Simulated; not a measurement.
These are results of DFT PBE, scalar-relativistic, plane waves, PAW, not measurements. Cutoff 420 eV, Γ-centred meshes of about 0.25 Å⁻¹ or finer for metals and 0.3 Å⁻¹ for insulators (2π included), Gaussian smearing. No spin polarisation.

All energies are static (0 K, no zero-point motion).

Two relaxed structures of Hg2I:

A.

Space group P6/mmm (No. 191). a = 6.145 Å, b = 6.145 Å, c = 11.954 Å, α = 90.00°, β = 90.00°, γ = 120.00°
```csv
atom,site,symmetry,x,y,z
Hg,2c,-6m2,0.3333,0.6667,0.0000
Hg,2e,6mm,0.0000,0.0000,0.8900
I,2e,6mm,0.0000,0.0000,0.6695
```

B.

Space group Cmmm (No. 65). a = 6.243 Å, b = 6.885 Å, c = 5.522 Å, α = 90.00°, β = 90.00°, γ = 90.00°
| atom | site | symmetry | x | y | z |
| --- | --- | --- | --- | --- | --- |
| Hg | 4k | mm2 | 0.0000 | 0.0000 | 0.7468 |
| I | 2b | mmm | 0.5000 | 0.0000 | 0.0000 |

Task: Which is lower in energy, and by how much?

Result: A is lower, by 6 meV/atom. A has space group P6/mmm (No. 191), 65.2 Å³/atom and a gap of 1.68 eV on its mesh; B has space group Cmmm (No. 65), 39.6 Å³/atom and no gap. Counting I atoms around Hg (those within 1.25 times the shortest such distance or 1.15 times the sum of covalent radii; the shortest distance is added where it is long for a bond; a slash parts the counts of unlike sites), A has Hg 1/6 from 5.3 Å and B has Hg 4 from 3.4 Å. Both come from trial cells of a structure search, whose lowest cell (P-3m1, 32.9 Å³/atom) lies 41 meV/atom below the lower of the two.

The k mesh leaves some 4 meV/atom of noise in the energy of each metallic cell. Weakly bound directions are ill-defined at this level, which has no dispersion term (P6/mmm), and this can change margins and order among such cells. Spin–orbit coupling, which can matter for Hg and I, is left out. Kohn–Sham gaps at this level usually fall short of measured ones. The missing spin–orbit coupling can work the other way here. In Cmmm an odd number of electrons in the primitive cell allows no gap without spin; a larger cell or a magnetic state could open one. Cells relaxed within their symmetry can be saddle points. Some types were kept out of the candidates beforehand, so the set may lack a known form.

Time and hardware: 3 of the runs behind this (PBE cell relaxation; inputs of 3 to 6 atoms) took 60 s to 2.8 min of wall time each, on one thread of Arm Neoverse V2. Launch command: `dft run input.yaml --threads 1 --pin off --max-ram 2560MiB --backend cpu --events-out ev --progress --plain --runs-dir out`. The hosts were shared, so the times are rough. The program was a development build.
